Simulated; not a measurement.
# Strain and the gap of BeS (wurtzite)

Wurtzite BeS, relaxed with r2SCAN. Space group P6_3mc (No. 186), hexagonal; conventional cell a = 3.434 Å, c = 5.660 Å, 14.45 Å³ an atom. Be is surrounded by 4 S at 2.11–2.12 Å; S is surrounded by 4 Be at 2.11–2.12 Å.

The axes x, y and z are those of this cell:
```
Be S
1.0
     3.43411    0.00000    0.00000
    -1.71705    2.97403    0.00000
     0.00000    0.00000    5.66036
Be S
2 2
Cartesian
  0.0000 1.9827 0.0029
  1.7171 0.9913 2.8331
  0.0000 1.9827 2.1198
  1.7171 0.9913 4.9499
```

Unstrained: The PBE gap is indirect, 3.687 eV (Γ to K), below the direct gap of 5.095 eV at Γ. r2SCAN gives an indirect gap of 4.091 eV, from Γ to K; the least direct gap is 5.637 eV at M. The HSE06 gap is indirect, 4.651 eV (Γ to K), below the direct gap of 6.219 eV at Γ. Meshes: PBE 12×12×4, r2SCAN 12×12×4, HSE06 6×6×4. Strains are changes of length per length, and xy shears are angles. After each strain the atoms were relaxed again with r2SCAN within the symmetry that the strain leaves, so tilts or polar shifts that break it weren't tested; points keep the names that they have in the unstrained zone. All values are calculated for a non-magnetic cell, which may be hypothetical.

Changes of the least gap in eV (an overlap counts as a negative gap):
```tsv
strain	volume change (%)	space group	PBE	r2SCAN	HSE06	energy rise, r2SCAN (meV/atom)
isotropic +1.5 % on every length	+4.6	P6_3mc	+0.152	+0.154	+0.157	8.5
xy shear, engineering strain (angle) -0.5 %	0.0	P2_1	-0.016	-0.016	-0.017	0.1
uniaxial +4.0 % along x	+4.0	Cmc2_1	-0.027	+0.018	+0.002	13.1
epitaxial -1.5 % in the xy plane, free normal strain +0.51 %	-2.5	P6_3mc	-0.196	-0.200	-0.203	5.0
```

Isotropic +1.5 % on every length. HSE06: the gap goes from 4.651 to 4.808 eV (+0.157 eV); with r2SCAN the top three valence levels at Γ, grouped 2+1 from the top over 161 meV, become 2+1 over 141 meV. Stress change with r2SCAN, compression positive: xx -3.95, yy -3.95, zz -4.08 GPa. For HSE06, dE_g/d ln V = 3.5 eV over this step.

Xy shear, engineering strain (angle) -0.5 %. HSE06: the gap goes from 4.651 to 4.634 eV (-0.017 eV); with r2SCAN the top three valence levels at Γ, grouped 2+1 from the top over 161 meV, become 1+1+1 over 178 meV. Stress change with r2SCAN, compression positive: xx 0.00, yy 0.00, zz 0.00, xy +0.35 GPa.

Uniaxial +4.0 % along x, other directions held. HSE06: the gap goes from 4.651 to 4.653 eV (+0.002 eV); the edges move from Γ → K to Γ → M [(0, 1/2, 0)]; the M points, equivalent before, split by 451 meV, and the conduction bottom lies at those like (0, 1/2, 0); with r2SCAN the top three valence levels at Γ, grouped 2+1 from the top over 161 meV, become 1+1+1 over 194 meV. Stress change with r2SCAN, compression positive: xx -6.94, yy -2.05, zz -1.37 GPa.

Epitaxial -1.5 % in the xy plane, free normal strain +0.51 %. HSE06: the gap goes from 4.651 to 4.448 eV (-0.203 eV); with r2SCAN the top three valence levels at Γ, grouped 2+1 from the top over 161 meV, become 2+1 over 334 meV. Stress change with r2SCAN, compression positive: xx +3.82, yy +3.82, zz -0.04 GPa.

The meshes of the hybrids are coarse, so their gaps aren't converged to the digits shown.

The splittings at Γ are without spin-orbit coupling, which regroups them where it is of like size or larger.

Wall times with 4 atoms in the input: PBE single point (5 runs), 1.8 to 6.5 s each; r2SCAN single point (5 runs), 4.3 to 16 s each; HSE06 single point (5 runs), 28 to 47 s each. They ran on 4 threads of Arm Neoverse V1. Launch command: `dft run input.yaml --threads 4 --pin off --max-ram 4608MiB --backend cpu --events-out ev --progress --plain --runs-dir out`. Each time covers all that its run computed. The hosts were shared, and the program was a development build.
